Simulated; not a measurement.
Method: DFT PBE, scalar-relativistic, plane waves, PAW. Cutoff 420 eV, Γ-centred meshes of about 0.25 Å⁻¹ or finer for metals and 0.3 Å⁻¹ for insulators (2π included), Gaussian smearing. Collinear spin where magnetic atoms keep a moment.

Temperature and zero-point effects are left out.

Two forms of Cr2PbO3 were relaxed alike.

A. (ferromagnetic moments up to 2.1 μB)

```
Cr Pb O
1.0
     2.87510    0.00000    0.00000
     0.00000    2.87510    0.00000
     0.00000    0.00000   11.34615
Cr Pb O
2 1 3
Direct
  0.00000 0.00000 0.84447
  0.00000 0.00000 0.15554
  0.50000 0.50000 0.50000
  0.50000 0.50000 0.81231
  0.50000 0.50000 0.18769
  0.00000 0.00000 0.00000
```

B. (opposed moments up to 2.4 μB)

```
Cr Pb O
1.0
     3.88699    0.00000    0.00000
     0.00000    3.88699    0.00000
     0.00000    0.00000    5.96110
Cr Pb O
2 1 3
Direct
  0.50000 0.50000 0.15420
  0.00000 0.00000 0.03408
  0.00000 0.00000 0.53980
  0.50000 0.00000 0.07488
  0.00000 0.50000 0.07488
  0.50000 0.50000 0.46460
```

**Question.** Which form is favoured at zero pressure, and by what margin per atom?

**Answer.** B is lower, by 166 meV/atom. A has space group P4/mmm (No. 123), 15.6 Å³/atom and no gap on its mesh; B has space group P4mm (No. 99), 15.0 Å³/atom and no gap. Counting O atoms around Cr and Pb (those within 1.25 times the shortest such distance or 1.15 times the sum of covalent radii; a plus sign parts nearer from farther groups; the shortest distance is added where it is long for a bond; a slash parts the counts of unlike sites), A has Cr 1+4, Pb 2 from 3.5 Å and B has Cr 4/5, Pb 4+4 from 2.8 Å. Their magnetic states differ too, which can make part of the margin. Both come from trial cells of a structure search.

Weakly bound directions are ill-defined at this level, which has no dispersion term (P4/mmm), and this can change margins and order among such cells. These runs have no spin–orbit coupling, which can matter for Pb. No Hubbard U is applied to the open shell of Cr. The magnetic state reached may not be the lowest. In such compounds a missing gap is often an artefact of a semilocal functional without U, since the open shell pins the Fermi level. B has imaginary phonons (to 118i cm⁻¹), so it is a saddle point at this level. Other cells relaxed within their symmetry can be saddle points. Some structure types and database cells were kept out of the candidates from the start, so a known form may be missing.

Wall times, where recorded: PBE cell relaxation (2 runs, 6 atoms), 6.2 to 9.6 min each on one thread; PBE phonon run, 18 min on 3 threads. They ran on Arm Neoverse V1. Launch command of the longest: `dft run input.yaml --threads 3 --pin off --max-ram 7680MiB --backend cpu --events-out ev --progress --plain --runs-dir out`. This isn't a like-for-like benchmark. The hosts were shared, so the times are rough. The program was a development build.
